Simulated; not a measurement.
Computed with DFT PBE, scalar-relativistic, plane waves, PAW, and for the lanthanide a 4f-in-core norm-conserving potential. All cells share a 770 eV cutoff and Γ-centred k meshes spaced at most about 0.3 Å⁻¹ (about 0.25 or finer for metals, 2π included). No spin polarisation.

Each guess is relaxed in cell and atoms at zero pressure, on a coarse mesh first where it starts far from rest and then on a converged one. The steps can't lower the symmetry of the start, but it can rise. Energies are static (0 K, no zero-point motion).

Two unrelaxed guesses for ErB:

Guess 1.

```cif
data_structure
_symmetry_space_group_name_H-M 'Fm-3m'
_symmetry_Int_Tables_number 225
_cell_length_a 4.9548
_cell_length_b 4.9548
_cell_length_c 4.9548
_cell_angle_alpha 90.000
_cell_angle_beta 90.000
_cell_angle_gamma 90.000
_cell_volume 121.64
loop_
_atom_site_label
_atom_site_type_symbol
_atom_site_symmetry_multiplicity
_atom_site_Wyckoff_symbol
_atom_site_fract_x
_atom_site_fract_y
_atom_site_fract_z
_atom_site_occupancy
Er1 Er 4 b 0.50000 0.00000 0.00000 1
B1 B 4 a 0.00000 0.00000 0.00000 1
```

Guess 2.

```cif
data_structure
_symmetry_space_group_name_H-M 'P-6m2'
_symmetry_Int_Tables_number 187
_cell_length_a 3.1432
_cell_length_b 3.1432
_cell_length_c 4.9746
_cell_angle_alpha 90.000
_cell_angle_beta 90.000
_cell_angle_gamma 120.000
_cell_volume 42.56
loop_
_atom_site_label
_atom_site_type_symbol
_atom_site_symmetry_multiplicity
_atom_site_Wyckoff_symbol
_atom_site_fract_x
_atom_site_fract_y
_atom_site_fract_z
_atom_site_occupancy
Er1 Er 1 a 0.00000 0.00000 0.00000 1
B1 B 1 d 0.33333 0.66667 0.50000 1
```

Task: Where do they end, and which end is lower?

Result: Guess 1 ends lower, by 201 meV/atom. Guess 1: Fm-3m at 15.2 Å³/atom → Fm-3m (rock salt type) at 18.2 Å³/atom; Guess 2: P-6m2 at 21.3 Å³/atom → P-6m2 (tungsten carbide type) at 18.5 Å³/atom. Counting B atoms around Er (those within 1.25 times the shortest such distance or 1.15 times the sum of covalent radii, 1.27 where that leaves under three), the end of guess 1 and the end of guess 2 both have Er 6. End of guess 1. Conventional cell: a = 5.265 Å. Er is surrounded by 6 B at 2.63 Å; B has 6 Er at 2.63 Å. End of guess 2. Conventional cell: a = 3.595 Å, c = 3.310 Å. Er is surrounded by 6 B at 2.65 Å; B is surrounded by 6 Er at 2.65 Å.

Ends held by symmetry can be saddle points. Neither end is the lowest form computed: that has the caesium chloride type, space group Pm-3m (No. 221) and lies 83 meV/atom below the better end. Even the lowest of the cells shown lies +0.29 eV/atom against the elements. Some types were kept out of the candidates beforehand, so the set may lack a known form.

The lanthanide is trivalent by construction, without f bands, f moments or other valences. The reference runs of the other elements, and any phases without the lanthanide, used 420 eV, which shifts energies against them by under 10 meV/atom. The lanthanide's reference is the lowest of its hcp, dhcp and fcc cells.
